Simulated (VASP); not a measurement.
# LaAs in VASP: one cell, several levels of theory

Aim: gap, levels, forces and stress of LaAs built on the zincblende prototype at fixed geometry. Runs: PBE, r2SCAN, LDA, PBEsol, PBE+SOC. This is a trial cell built on a prototype, not taken from a measured structure, and it needn't be the compound's ground state.

The runs shown are made with VASP 6.6.1. PAW datasets, plane waves. These are computed values for a spin-unpolarised cell that may be hypothetical; none is a measurement.

### Step 1. The structure to begin with

The cell comes from an earlier relaxation with r2SCAN in another program.

Space group F-43m (No. 216), cubic; conventional cell a = 6.800 Å, 39.31 Å³ an atom. La has 4 As at 2.94 Å; As has 4 La at 2.94 Å.

Structure file:

Space group F-43m (No. 216). a = 6.800 Å, b = 6.800 Å, c = 6.800 Å, α = 90.00°, β = 90.00°, γ = 90.00°
```csv
atom,site,symmetry,x,y,z
La,4a,-43m,0.0000,0.0000,0.0000
As,4d,-43m,0.2500,0.2500,0.7500
```

### Step 2. PBE at this geometry

The input, INCAR:

```
ENCUT = 520.000000
SIGMA = 0.020000
EDIFF = 1.00e-07
GGA = PE
PREC = Accurate
IBRION = -1
ISIF = 2
ISMEAR = -1
NBANDS = 15
NELM = 120
NSW = 0
LASPH = .TRUE.
LCHARG = .FALSE.
LWAVE = .FALSE.
LREAL = .FALSE.
```

The input, KPOINTS:

```
KPOINTS created by Atomic Simulation Environment
0
Gamma
6 6 6
0 0 0
```

The input, KPOINTS_OPT:

```
special points
6
Reciprocal
0.0000000000 0.0000000000 0.0000000000 1
0.5000000000 0.0000000000 0.5000000000 1
0.5000000000 0.2500000000 0.7500000000 1
0.3750000000 0.3750000000 0.7500000000 1
0.5000000000 0.5000000000 0.5000000000 1
0.6250000000 0.2500000000 0.6250000000 1
```

The input, POSCAR:

```
La As
 1.0000000000000000
    -0.0000000000000000    3.4001315533467720    3.4001315533467720
     3.4001315533467720    0.0000000000000000    3.4001315533467720
     3.4001315533467720    3.4001315533467720    0.0000000000000000
 La  As
   1   1
Cartesian
  0.0000000000000000  0.0000000000000000 -0.0000000000000000
  1.7000657766733860  1.7000657766733860  1.7000657766733860
```

Potentials: the recommended PBE PAW datasets, 16 valence electrons in the neutral cell.

Started as:

```sh
$ mpirun -np 1 vasp_std
```

Standard output, without the iteration lines:

```text
POSCAR found type information on POSCAR LaAs
 POSCAR found :  2 types and       2 ions
 LDA part: xc-table for (Slater+PW92), standard interpolation
 POSCAR, INCAR and KPOINTS ok, starting setup
 FFT: planning ... GRIDC
 FFT: planning ... GRID_SOFT
 FFT: planning ... GRID
 WAVECAR not read
 entering main loop
 Start KPOINTS_OPT (optional k-point list driver)
k-point batch [1-6\6]
```

OSZICAR:

```text
N       E                     dE             d eps       ncg     rms          rms(c)
DAV:   1     0.140574581545E+03    0.14057E+03   -0.56277E+03   480   0.126E+03
DAV:   2     0.494130648214E+01   -0.13563E+03   -0.12547E+03   631   0.189E+02
DAV:   3    -0.115389856346E+02   -0.16480E+02   -0.16143E+02   647   0.109E+02
DAV:   4    -0.123907813305E+02   -0.85180E+00   -0.84838E+00   896   0.184E+01
DAV:   5    -0.124077174308E+02   -0.16936E-01   -0.16910E-01   635   0.282E+00    0.389E+00
DAV:   6    -0.117722781962E+02    0.63544E+00   -0.18672E+00   727   0.544E+00    0.219E+00
DAV:   7    -0.117140891050E+02    0.58189E-01   -0.30894E-01   818   0.286E+00    0.105E+00
DAV:   8    -0.117264408158E+02   -0.12352E-01   -0.58928E-02   848   0.214E+00    0.319E-01
DAV:   9    -0.117287380557E+02   -0.22972E-02   -0.16249E-02   952   0.129E+00    0.144E-01
DAV:  10    -0.117283146620E+02    0.42339E-03   -0.31987E-03   799   0.383E-01    0.714E-02
DAV:  11    -0.117285246544E+02   -0.20999E-03   -0.32736E-04   613   0.105E-01    0.941E-03
DAV:  12    -0.117285369565E+02   -0.12302E-04   -0.29542E-05   663   0.376E-02    0.461E-03
DAV:  13    -0.117285400339E+02   -0.30774E-05   -0.10558E-05   768   0.211E-02    0.237E-03
DAV:  14    -0.117285399229E+02    0.11094E-06   -0.17068E-06   774   0.815E-03    0.649E-04
DAV:  15    -0.117285400515E+02   -0.12854E-06   -0.19495E-07   654   0.231E-03    0.230E-04
DAV:  16    -0.117285400418E+02    0.97018E-08   -0.12068E-08   429   0.110E-03
   1 F= -.11728540E+02 E0= -.11728540E+02  d E =-.105793E-11
       N       E                     dE             ncg
DAV:   1     0.289800669153E+03   -0.23591E+04      180
DAV:   2    -0.508579406802E+03   -0.79838E+03      228
DAV:   3    -0.609729082399E+03   -0.10115E+03      269
DAV:   4    -0.615517080472E+03   -0.57880E+01      295
DAV:   5    -0.615691549936E+03   -0.17447E+00      273
DAV:   6    -0.615716776130E+03   -0.25226E-01      288
DAV:   7    -0.615717130960E+03   -0.35483E-03      266
DAV:   8    -0.615717165192E+03   -0.34232E-04      281
DAV:   9    -0.615717165923E+03   -0.73051E-06      280
DAV:  10    -0.615717165973E+03   -0.50197E-07      214
```

The lines after F= are the extra pass for the points of KPOINTS_OPT, at fixed density; their E is not a total energy.

OUTCAR, selected sections:

```text
k-points           NKPTS =     16   k-points in BZ     NKDIM =     16   number of bands    NBANDS=     15

   NELECT =      16.0000    total number of electrons

   dimension x,y,z NGX =    36 NGY =   36 NGZ =   36
   dimension x,y,z NGXF=    72 NGYF=   72 NGZF=   72

  energy-cutoff  :      520.00
  volume of cell :       78.62
      direct lattice vectors                 reciprocal lattice vectors
     0.000000000  3.400131553  3.400131553    -0.147053134  0.147053134  0.147053134
     3.400131553  0.000000000  3.400131553     0.147053134 -0.147053134  0.147053134
     3.400131553  3.400131553  0.000000000     0.147053134  0.147053134 -0.147053134

 k-points in reciprocal lattice and weights: KPOINTS created by Atomic Simulation Env
   0.00000000  0.00000000  0.00000000       0.005
   0.16666667  0.00000000  0.00000000       0.037
   0.33333333  0.00000000  0.00000000       0.037
   0.50000000  0.00000000  0.00000000       0.019
   0.16666667  0.16666667  0.00000000       0.028
   0.33333333  0.16666667  0.00000000       0.111
   0.50000000  0.16666667  0.00000000       0.111
  -0.33333333  0.16666667  0.00000000       0.111
[... 8 more k-points ...]

 E-fermi :   3.7250

 k-point     1 :       0.0000    0.0000    0.0000
  band No.  band energies     occupation
      1     -28.8815      2.00000
      2     -12.5485      2.00000
      3     -12.5485      2.00000
      4     -12.5485      2.00000
      5      -5.7676      2.00000
      6       2.0764      2.00000
      7       2.0764      2.00000
      8       2.0764      2.00000
      9       4.7952      0.00000
     10       5.8474      0.00000
     11       5.8474      0.00000
     12       5.8474      0.00000
     13       5.9932      0.00000
     14       5.9932      0.00000
     15       5.9932      0.00000

 k-point     2 :       0.1667    0.0000    0.0000
  band No.  band energies     occupation
      1     -28.8787      2.00000
      2     -12.6155      2.00000
      3     -12.5560      2.00000
      4     -12.5560      2.00000
      5      -5.6380      2.00000
      6       1.8967      2.00000
      7       2.1820      2.00000
      8       2.1820      2.00000
      9       5.2278      0.00000
     10       5.7577      0.00000
     11       5.7577      0.00000
     12       5.8300      0.00000
     13       5.9489      0.00000
     14       5.9489      0.00000
     15       5.9947      0.00000

 k-point     3 :       0.3333    0.0000    0.0000
  band No.  band energies     occupation
      1     -28.8731      2.00000
      2     -12.7433      2.00000
      3     -12.5709      2.00000
      4     -12.5709      2.00000
      5      -5.3970      2.00000
      6       1.8908      2.00000
      7       2.3703      2.00000
      8       2.3703      2.00000
      9       5.5272      0.00000
     10       5.6981      0.00000
     11       5.6981      0.00000
     12       5.8021      0.00000
     13       5.9487      0.00000
     14       5.9487      0.00000
     15       5.9977      0.00000

 k-point     4 :       0.5000    0.0000    0.0000
  band No.  band energies     occupation
      1     -28.8703      2.00000
      2     -12.8044      2.00000
      3     -12.5784      2.00000
      4     -12.5784      2.00000
      5      -5.2867      2.00000
      6       2.0589      2.00000
      7       2.4471      2.00000
      8       2.4471      2.00000
      9       5.5411      0.00000
     10       5.7196      0.00000
     11       5.7313      0.00000
     12       5.7313      0.00000
     13       5.9562      0.00000
     14       5.9562      0.00000
     15       5.9991      0.00000

 k-point     5 :       0.1667    0.1667    0.0000
  band No.  band energies     occupation
      1     -28.8778      2.00000
      2     -12.6206      2.00000
      3     -12.5670      2.00000
      4     -12.5670      2.00000
      5      -5.5944      2.00000
      6       1.7323      2.00000
      7       2.2919      2.00000
      8       2.2919      2.00000
      9       5.2882      0.00000
     10       5.4826      0.00000
     11       5.8742      0.00000
     12       5.8742      0.00000
     13       5.8781      0.00000
     14       6.0084      0.00000
     15       6.0084      0.00000

[... the tables of k-points 6 to 16 left out ...]

  Total        0.0729142      0.0729142      0.0729142     -0.0000000     -0.0000000      0.0000000
  in kB        1.4859540      1.4859540      1.4859540     -0.0000000     -0.0000000      0.0000000
  external PRESSURE =       1.4859540 kB  Pullay stress =       0.0000000 kB

 POSITION                                       TOTAL-FORCE (eV/Angst)
 -----------------------------------------------------------------------------------
      0.00000      0.00000      0.00000         0.000000      0.000000     -0.000000
      1.70007      1.70007      1.70007        -0.000000     -0.000000      0.000000
 -----------------------------------------------------------------------------------
    total drift:                                0.000000      0.000000      0.000000

  FREE ENERGIE OF THE ION-ELECTRON SYSTEM (eV)
  ---------------------------------------------------
  free  energy   TOTEN  =       -11.7285400418 eV

  energy  without entropy=      -11.7285400418  energy(sigma->0) =      -11.72854004
```

Run time: 44 s. Hardware: 1 MPI rank of Intel Xeon Platinum 8488C, shared host; peak memory 0.22 GiB.

The levels at the points of KPOINTS_OPT are read from vasprun.xml.

Levels at the named points, in eV from the top of band v (v: the last filled band by count, c: the next):

```csv
point,v−1,v,c,c+1
Γ,-1.15,-1.15,1.56,2.62
X,-0.02,-0.02,1.52,2.44
W,-0.97,0.00,1.44,2.44
K,-0.40,-0.26,1.47,2.51
L,-0.78,-0.78,2.31,2.49
U,-0.40,-0.26,1.47,2.51
```

Gap with PBE: 1.44 eV, direct (W). The pressure is 0.15 GPa; the forces vanish within 0.01 eV/Å.

### Step 3. r2SCAN at this geometry

The input, INCAR:

```
ENCUT = 520.000000
SIGMA = 0.010000
EDIFF = 1.00e-07
ALGO = Normal
METAGGA = R2SCAN
PREC = Accurate
IBRION = -1
ISIF = 2
ISMEAR = 0
NBANDS = 15
NELM = 120
NSW = 0
LASPH = .TRUE.
LCHARG = .FALSE.
LWAVE = .FALSE.
LREAL = .FALSE.
```

KPOINTS is that of step 2.

KPOINTS_OPT is that of step 2.

POSCAR is that of step 2.

Started as:

```sh
$ mpirun -np 1 vasp_std
```

Printed to the terminal (iteration lines stand in OSZICAR):

```text
POSCAR found type information on POSCAR LaAs
 POSCAR found :  2 types and       2 ions
 -----------------------------------------------------------------------------
|                                                                             |
|                                                                             |
|     You enforced a specific xc type in the INCAR file but a different       |
|     I HOPE YOU KNOW WHAT YOU ARE DOING!                                     |
|                                                                             |
 -----------------------------------------------------------------------------

 LDA part: xc-table for (None), standard interpolation
 POSCAR, INCAR and KPOINTS ok, starting setup
 FFT: planning ... GRIDC
 FFT: planning ... GRID_SOFT
 FFT: planning ... GRID
 WAVECAR not read
 entering main loop
 Start KPOINTS_OPT (optional k-point list driver)
k-point batch [1-6\6]
```

OSZICAR:

```text
N       E                     dE             d eps       ncg     rms          rms(c)
DAV:   1     0.107643432304E+03    0.10764E+03   -0.58048E+03   480   0.129E+03
DAV:   2    -0.340200127271E+02   -0.14166E+03   -0.13179E+03   624   0.197E+02
DAV:   3    -0.509752237720E+02   -0.16955E+02   -0.16657E+02   685   0.112E+02
DAV:   4    -0.517437330026E+02   -0.76851E+00   -0.76526E+00   944   0.177E+01
DAV:   5    -0.517636203202E+02   -0.19887E-01   -0.19882E-01   637   0.291E+00    0.427E+00
DAV:   6    -0.470812901531E+02    0.46823E+01   -0.21032E+00   772   0.834E+00    0.259E+00
DAV:   7    -0.471107974731E+02   -0.29507E-01   -0.13585E+00   812   0.570E+00    0.125E+00
DAV:   8    -0.471169220186E+02   -0.61245E-02   -0.25465E-01   856   0.349E+00    0.645E-01
DAV:   9    -0.471201238550E+02   -0.32018E-02   -0.42222E-02   836   0.122E+00    0.281E-01
DAV:  10    -0.471188306092E+02    0.12932E-02   -0.64772E-03   891   0.758E-01    0.131E-01
DAV:  11    -0.471189880381E+02   -0.15743E-03   -0.22774E-03   936   0.400E-01    0.460E-02
DAV:  12    -0.471189758783E+02    0.12160E-04   -0.30369E-04   915   0.192E-01    0.166E-02
DAV:  13    -0.471189776912E+02   -0.18128E-05   -0.22077E-05   786   0.374E-02    0.897E-03
DAV:  14    -0.471189784148E+02   -0.72363E-06   -0.11861E-05   708   0.233E-02    0.158E-03
DAV:  15    -0.471189787510E+02   -0.33622E-06   -0.14000E-06   720   0.113E-02    0.104E-03
DAV:  16    -0.471189786747E+02    0.76307E-07   -0.12647E-07   637   0.240E-03
   1 F= -.47118979E+02 E0= -.47118979E+02  d E =-.170504E-11
       N       E                     dE             ncg
DAV:   1     0.288276312116E+03   -0.23606E+04      180
DAV:   2    -0.559813619913E+03   -0.84809E+03      228
DAV:   3    -0.662609810567E+03   -0.10280E+03      254
DAV:   4    -0.669012352224E+03   -0.64025E+01      330
DAV:   5    -0.669281261493E+03   -0.26891E+00      239
DAV:   6    -0.669291117296E+03   -0.98558E-02      330
DAV:   7    -0.669291399825E+03   -0.28253E-03      224
DAV:   8    -0.669291428333E+03   -0.28508E-04      330
DAV:   9    -0.669291429350E+03   -0.10165E-05      252
DAV:  10    -0.669291429416E+03   -0.66328E-07      258
```

Parts of OUTCAR:

```text
k-points           NKPTS =     16   k-points in BZ     NKDIM =     16   number of bands    NBANDS=     15

   NELECT =      16.0000    total number of electrons

   dimension x,y,z NGX =    36 NGY =   36 NGZ =   36
   dimension x,y,z NGXF=    72 NGYF=   72 NGZF=   72

  energy-cutoff  :      520.00
  volume of cell :       78.62
      direct lattice vectors                 reciprocal lattice vectors
     0.000000000  3.400131553  3.400131553    -0.147053134  0.147053134  0.147053134
     3.400131553  0.000000000  3.400131553     0.147053134 -0.147053134  0.147053134
     3.400131553  3.400131553  0.000000000     0.147053134  0.147053134 -0.147053134

 k-points in reciprocal lattice and weights: KPOINTS created by Atomic Simulation Env
   0.00000000  0.00000000  0.00000000       0.005
   0.16666667  0.00000000  0.00000000       0.037
   0.33333333  0.00000000  0.00000000       0.037
   0.50000000  0.00000000  0.00000000       0.019
   0.16666667  0.16666667  0.00000000       0.028
   0.33333333  0.16666667  0.00000000       0.111
   0.50000000  0.16666667  0.00000000       0.111
  -0.33333333  0.16666667  0.00000000       0.111
[... 8 more k-points ...]

 E-fermi :   3.1004

 k-point     1 :       0.0000    0.0000    0.0000
  band No.  band energies     occupation
      1     -30.0779      2.00000
      2     -13.2985      2.00000
      3     -13.2985      2.00000
      4     -13.2985      2.00000
      5      -6.2694      2.00000
      6       1.8744      2.00000
      7       1.8744      2.00000
      8       1.8744      2.00000
      9       5.0402      0.00000
     10       6.1864      0.00000
     11       6.1864      0.00000
     12       6.1864      0.00000
     13       6.3586      0.00000
     14       6.3613      0.00000
     15       6.3619      0.00000

 k-point     2 :       0.1667    0.0000    0.0000
  band No.  band energies     occupation
      1     -30.0748      2.00000
      2     -13.3701      2.00000
      3     -13.3065      2.00000
      4     -13.3065      2.00000
      5      -6.1343      2.00000
      6       1.7187      2.00000
      7       1.9847      2.00000
      8       1.9847      2.00000
      9       5.4816      0.00000
     10       6.0220      0.00000
     11       6.0220      0.00000
     12       6.1673      0.00000
     13       6.2989      0.00000
     14       6.2989      0.00000
     15       6.3635      0.00000

 k-point     3 :       0.3333    0.0000    0.0000
  band No.  band energies     occupation
      1     -30.0686      2.00000
      2     -13.5066      2.00000
      3     -13.3225      2.00000
      4     -13.3225      2.00000
      5      -5.8828      2.00000
      6       1.7296      2.00000
      7       2.1844      2.00000
      8       2.1844      2.00000
      9       5.7995      0.00000
     10       5.9715      0.00000
     11       5.9715      0.00000
     12       6.1385      0.00000
     13       6.3044      0.00000
     14       6.3044      0.00000
     15       6.3667      0.00000

 k-point     4 :       0.5000    0.0000    0.0000
  band No.  band energies     occupation
      1     -30.0655      2.00000
      2     -13.5718      2.00000
      3     -13.3305      2.00000
      4     -13.3305      2.00000
      5      -5.7674      2.00000
      6       1.8974      2.00000
      7       2.2686      2.00000
      8       2.2686      2.00000
      9       5.7947      0.00000
     10       6.0462      0.00000
     11       6.0462      0.00000
     12       6.0465      0.00000
     13       6.3121      0.00000
     14       6.3121      0.00000
     15       6.3683      0.00000

 k-point     5 :       0.1667    0.1667    0.0000
  band No.  band energies     occupation
      1     -30.0738      2.00000
      2     -13.3758      2.00000
      3     -13.3181      2.00000
      4     -13.3181      2.00000
      5      -6.0889      2.00000
      6       1.5535      2.00000
      7       2.0984      2.00000
      8       2.0984      2.00000
      9       5.5111      0.00000
     10       5.7096      0.00000
     11       6.2040      0.00000
     12       6.2212      0.00000
     13       6.2212      0.00000
     14       6.3674      0.00000
     15       6.3722      0.00000

[... the tables of k-points 6 to 16 left out ...]

  Total       -0.0311777     -0.0311777     -0.0311777      0.0000000      0.0000000      0.0000000
  in kB       -0.6353857     -0.6353857     -0.6353857      0.0000000      0.0000000      0.0000000
  external PRESSURE =      -0.6353857 kB  Pullay stress =       0.0000000 kB

 POSITION                                       TOTAL-FORCE (eV/Angst)
 -----------------------------------------------------------------------------------
      0.00000      0.00000      0.00000         0.000000      0.000000      0.000000
      1.70007      1.70007      1.70007        -0.000000     -0.000000     -0.000000
 -----------------------------------------------------------------------------------
    total drift:                                0.000000      0.000000      0.000000

  FREE ENERGIE OF THE ION-ELECTRON SYSTEM (eV)
  ---------------------------------------------------
  free  energy   TOTEN  =       -47.1189786747 eV

  energy  without entropy=      -47.1189786747  energy(sigma->0) =      -47.11897867
```

Run time: 1.7 min. Hardware: 1 MPI rank of Intel Xeon Platinum 8488C, shared host; peak memory 0.22 GiB.

The levels at the points of KPOINTS_OPT are read from vasprun.xml.

Band energies at the special points (eV, zero at the top of v, the last band that the electrons fill by count):

```csv
point,v−1,v,c,c+1
Γ,-1.19,-1.19,1.98,3.12
X,-0.02,-0.02,1.77,2.91
W,-0.95,0.00,1.68,2.85
K,-0.39,-0.26,1.73,2.98
L,-0.79,-0.79,2.73,2.98
U,-0.39,-0.26,1.73,2.98
```

The r2SCAN gap is 1.68 eV, direct at W. Pressure: -0.06 GPa; the forces vanish within 0.01 eV/Å.

(Continued in part 2 of 3.)
